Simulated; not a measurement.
Input

```yaml
crystal:
  lattice:
    - [2.4728922114, 0.0, 0.0]
    - [0.0, 2.4728922114, 0.0]
    - [0.0, 0.0, 2.4728922114]
  atoms:
    - { symbol: Ir, position: [0.0, 0.0, 0.0] }
hamiltonian:
  xc: pbesol
  pseudopotentials:
    kind: paw
    paw:
      Ir: "pseudopotentials/Ir.paw"
basis:
  ecutwfc: 420
  fft_grid_basis: typed
kpoints:
  mp_grid: { grid: [14, 14, 14], shift: [0, 0, 0] }
magnetization:
  spin_polarized: false
scf:
  occupations: { method: fermi_dirac, width: 0.1 }
  lower_state_search: "off"
output:
  stress: true
  write_density: true
  write_potential: true
  elf: true
  volumetric_format: npy
```

and its output:

```
Warning: the record states the generating functional pbe (its physics header spells it `PBE`), which answers neither for hamiltonian.xc's functional nor for the pbesol family's — results may be inconsistent (PPs are generated against a specific XC)
Engine: dft, aarch64-unknown-linux-gnu
Pseudopotentials: kind: paw
Pseudopotential: Ir, paw, valence charge 17, recommended cutoff 420 eV (normal) 
Functional definition: PBEsol
  exchange = pbesol_x
  correlation = pbesol_c
Crystal: 1 atoms, lattice volume = 15.122 Å³
Basis set: ecut = 420 eV, 305 PW (Γ)
Bands: 13, of which v1, the nominal top of the filled ones, is band 9 counted from 1 (8 counted from 0)
Symmetry: 48 space group operations
Space group: Pm-3m (ITA 221), of the structure as read, at distance tolerance 2.5e-5 Å
k-points: 120 of 2744
Non-local potential: Ir, projectors of the file, l = 0: 3, l = 1: 2, l = 2: 2, l = 3: 1
PAW form: soft (Blöchl's): semilocal exchange-correlation on the pseudo side does not see the compensation charge
PAW frozen core: Ir, regenerated for the run's functional, and the local potential with it (the file was generated under x = pbe(κ = 0.804, μ = 0.2195149727645171), c = pbe(β = 0.06672455060314922))
PAW one-centre angular grid: Ir, 590 points (default); XC on 64 Gauss nodes
Initial density: superposition of atomic densities (neutral atoms: chi_scale 0, normalization atom), corrected by the library's trained network
Initial wavefunctions: pseudopotential atomic-orbital guess
Functional: x = pbesol(κ = 0.804, μ = 0.12345679012345678), c = pbesol(β = 0.046)
SCF iter   1: F=—  HF=-11797.860491 eV  |F-HF|=—  |Δ(HF+E_count)|=         —  Δρ=6.16e-3  dr2=4.04e-3  ethr=1.77e-3  ⟨swp⟩=5.0  Hψ=8242  notcnv=0
SCF iter   2: F=—  HF=-11797.859370 eV  |F-HF|=—  |Δ(HF+E_count)|=   1.12e-3  Δρ=2.87e-3  dr2=8.14e-4  ethr=2.37e-5  ⟨swp⟩=1.5  Hψ=2759  notcnv=0
SCF iter   3: F=—  HF=-11797.859296 eV  |F-HF|=—  |Δ(HF+E_count)|=   7.46e-5  Δρ=3.61e-4  dr2=1.01e-5  ethr=4.79e-6  ⟨swp⟩=2.1  Hψ=2062  notcnv=0
SCF iter   4: F=—  HF=-11797.859306 eV  |F-HF|=—  |Δ(HF+E_count)|=   9.88e-6  Δρ=3.58e-5  dr2=8.36e-8  ethr=5.94e-8  ⟨swp⟩=2.4  Hψ=2128  notcnv=0
iter 5 did not close the SCF: its close was put off for the readings that it lacked (scf_convergence_deferred on its scf_iter line)
SCF iter   5: F=-11797.859306 eV  HF=-11797.859306 eV  |F-HF|=3.07e-10  |Δ(HF+E_count)|=   4.16e-8  Δρ=5.11e-6  dr2=9.65e-10  ethr=4.92e-10  ⟨swp⟩=2.5  Hψ=2495  notcnv=0
SCF iter   6: F=-11797.859306 eV  HF=-11797.859306 eV  |F-HF|=9.09e-12  |Δ(HF+E_count)|=  1.96e-10  Δρ=4.39e-7  dr2=7.89e-12  ethr=5.68e-12  ⟨swp⟩=4.8  Hψ=7185  notcnv=0
SCF 1 converged in 6 iterations: F = -11797.859306 eV  dr2 = 7.89e-12
SCF converged after 6 iterations
Free energy (F): -11797.859306 eV
Harris-Foulkes:  -11797.859306 eV  (|F-HF|=9.09e-12)
Internal energy: -11797.819797 eV  (E = F + TS)
E sigma→0 (E₀):  -11797.839551 eV
Entropy (-TS):   -0.039509 eV (-39.509 meV/atom)
Fermi energy:    23.419755 eV
--- Per-component energies (eV) ---
  E_band       = -116.950924
  E_kinetic    = 626.049212
  E_local      = -1231.911433  (includes V_loc(G=0)·N_el)
  E_nonlocal   = 78.316345
  E_hartree    = 473.247327
  E_xc         = -266.679239
  E_vxc        = -299.947468  (∫ρ·V_xc dr)
  E_paw        = -9089.739550  (= ΣΔE_a)
  E_vpaw       = -235.952326  (= ΣTr[D̂ρ^β])
  E_aug_tail   = 0.000059  (compensation charges beyond the density's cutoff)
  E_ewald      = -2387.367803
  E_core_change = 0.265285  (= ΣΔE_core)
  E_smearing   = -0.039509  (= −TS)
  E_closure    = -0.000000  (closes the sum)
  Σ components = -11797.859306   (vs F -11797.859306, Δ=0.00e0)
--- Stress (GPa, compression-positive) ---
       27.437811       0.000000       0.000000
        0.000000      27.437811       0.000000
        0.000000       0.000000      27.437811
  P = ⅓ Tr σ = 27.4378 GPa (274.378 kbar)
--- Band table (eV; the first three rows and the last of 120) ---
  k-point 0: bands = ["-69.0591", "-25.4378", "-25.4378", "-25.4378", "13.2138", "16.4208", "16.4208", "25.0194", "25.0194", "25.0194", "39.3869", "39.3869", "39.3869"]
  k-point 1: bands = ["-69.0553", "-25.4935", "-25.4331", "-25.4331", "13.3912", "16.4595", "16.6048", "24.7991", "24.7991", "25.0359", "38.3651", "39.7300", "39.7300"]
  k-point 2: bands = ["-69.0446", "-25.6481", "-25.4202", "-25.4202", "13.8703", "16.5698", "17.1711", "24.2265", "24.2265", "25.0824", "36.3446", "40.6531", "40.6531"]
  k-point 119: bands = ["-68.8323", "-26.2515", "-26.2515", "-26.2515", "17.2675", "17.2675", "17.2675", "27.7188", "27.7188", "31.9287", "35.1517", "35.1517", "35.1517"]
```

The PBEsol equation of state behind this needed 1.3 s on 2 threads (processor not recorded). The program was a development build.
